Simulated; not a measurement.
## From the elastic tensor of AlAs at -0.8 GPa (stress–strain coefficients) to moduli and sound speeds

All numbers below come from an electronic-structure code, DFT HSE06, scalar-relativistic, plane waves, PAW. Settings: 420 eV plane-wave cutoff, Γ-centred 10×10×10 mesh, Fermi-Dirac smearing of 0.15 eV. No spin polarisation.

The structure is cubic, space group Fm-3m (No. 225). The conventional cell has a = 5.268 Å, b = 5.268 Å, c = 5.268 Å, α = 90.00°, β = 90.00°, γ = 90.00°. Al (site symmetry m-3m) has 6 As at 2.63 Å as nearest neighbours. As (site symmetry m-3m) has 6 Al at 2.63 Å as nearest neighbours.

The cell is the ideal cubic rocksalt prototype; this isn't the usual structure of the compound. In a metal, frequencies and elastic constants depend on the k mesh and the smearing, soft modes and shear constants most.

Relaxed-ion constants (GPa, on the Cartesian axes of the calculation):
```
159.1  52.0  52.0   0.0   0.0   0.0
 52.0 159.1  52.0   0.0   0.0   0.0
 52.0  52.0 159.1   0.0   0.0   0.0
  0.0   0.0   0.0  36.7   0.0   0.0
  0.0   0.0   0.0   0.0  36.7   0.0
  0.0   0.0   0.0   0.0   0.0  36.7
```

Density 4.629 g/cm³; 2 atoms in 36.55 Å³.

The values that follow are for a polycrystal of randomly turned grains, by Hill's mean where one number stands.

With S = C⁻¹: B_V = (C11+C22+C33+2(C12+C13+C23))/9, G_V = (C11+C22+C33−C12−C13−C23+3(C44+C55+C66))/15, 1/B_R = S11+S22+S33+2(S12+S13+S23), 15/G_R = 4(S11+S22+S33−S12−S13−S23)+3(S44+S55+S66); Hill is their mean. Then v_l = √((B+4G/3)/ρ), v_t = √(G/ρ), v_m = [(2/v_t³+1/v_l³)/3]^(−1/3) and Θ = (ħ/k_B)·v_m·(6π²n/V)^(1/3) for n atoms in the volume V; E = 9BG/(3B+G), ν = (3B−2G)/(2(3B+G)) and A^U = 5G_V/G_R + B_V/B_R − 6.

```json
{"Bulk modulus, Voigt / Reuss / Hill": "87.7 / 87.7 / 87.7 GPa", "Shear modulus, Voigt / Reuss / Hill": "43.5 / 42.0 / 42.7 GPa", "Young's modulus": "110 GPa", "Poisson ratio": "0.290", "Pugh ratio B/G": "2.05 (over 1.75, the rule of thumb for ductile)", "Universal anisotropy index": "0.17", "Longitudinal and transverse sound speeds": "5590 and 3038 m/s", "Debye temperature from the mean sound speed": "383 K"}
```

Cost: 1 run of about 35 core-minutes, on Arm Neoverse V1 (shared hosts).

The elastic response is stiffest along the cube axes, where the Al–As contacts lie. Strain along an axis changes bond lengths directly, giving C11 = 159.1 GPa, whereas the C44 shear mainly bends the right angles between bonds and meets only 36.7 GPa. The resulting anisotropy is modest once averaged over grains, as the close Voigt and Reuss shear moduli show.

C12 exceeds C44 by far more than the small applied stress can account for, so central pair forces alone don't describe the crystal. This suggests a volume-dependent, many-body contribution from delocalised electrons, plausible in octahedral AlAs, where there are too few valence electrons for a localised two-electron bond along every contact. The same weak resistance to bond bending probably lies behind the moderately high B/G, which by itself doesn't establish ductility.

The tensor meets the cubic Born criteria, so the lattice resists small homogeneous strains at this pressure. That leaves open both its stability against finite-wavevector phonons and its energy relative to the zinc-blende and NiAs-type structures.
